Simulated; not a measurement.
Al₅InSb₆ (P-4m2)

Theory: DFT PBE, scalar-relativistic, plane waves, PAW.

Cutoff 420 eV; k points 6×6×2 on the computed 12-atom cell (Γ-centred); Gaussian smearing, width 0.02 eV; no spin polarisation.

The structure is relaxed at this level of theory with its symmetry kept, and needn't be the ground state of this composition.

Space group P-4m2 (No. 115). a = 4.450 Å, b = 4.450 Å, c = 18.857 Å, α = 90.00°, β = 90.00°, γ = 90.00°
| atom | site | symmetry | x | y | z |
| --- | --- | --- | --- | --- | --- |
| Al | 2e | 2mm. | 0.0000 | 0.0000 | 0.8266 |
| Al | 2f | 2mm. | 0.5000 | 0.5000 | 0.6632 |
| Al | 1d | -4m2 | 0.0000 | 0.0000 | 0.5000 |
| In | 1b | -4m2 | 0.5000 | 0.5000 | 0.0000 |
| Sb | 2g | 2mm. | 0.5000 | 0.0000 | 0.7448 |
| Sb | 2g | 2mm. | 0.0000 | 0.5000 | 0.5816 |
| Sb | 2g | 2mm. | 0.5000 | 0.0000 | 0.0928 |

```json
{
  "Space group": "P-4m2 (No. 115)",
  "Volume per atom": "210.0 bohr³",
  "Formation energy from the elements' standard states (uncorrected)": "-0.156 eV/atom",
  "Kohn–Sham band gap": "0.88 eV",
  "Orbital (Löwdin) character of the top 1 eV of the valence band": "Sb 5p 73 %, Al 3p 17 %, In 5p 7 %",
  "Orbital (Löwdin) character of the lowest 1 eV of the conduction band": "Al 3p 28 %, Sb 5p 22 %, Al 3s 17 %, Sb 5s 13 %, In 5s 7 %, unprojected 7 %"
}
```

Spin-orbit coupling is left out, which matters for the bands of heavy elements.

The cell was found from a structure generator's guess, not taken from experiment. Kohn–Sham gaps at this level usually fall short of measured ones. Löwdin shares on free-atom orbitals overweight diffuse shells in the empty bands.

Wall time of the runs with 12 atoms in the input, where recorded: PBE cell relaxation, 3.6 min; PBE single point, 4.9 min. They ran on one thread of Intel Xeon Platinum 8259CL (Skylake/Cascade Lake). Launch command: `dft run input.yaml --threads 1 --pin off --max-ram 2560MiB --backend cpu --events-out ev --progress --plain --runs-dir out`. The times give a sense of scale, and aren't a controlled comparison. The hosts were shared, so the times are rough. The program was a development build.
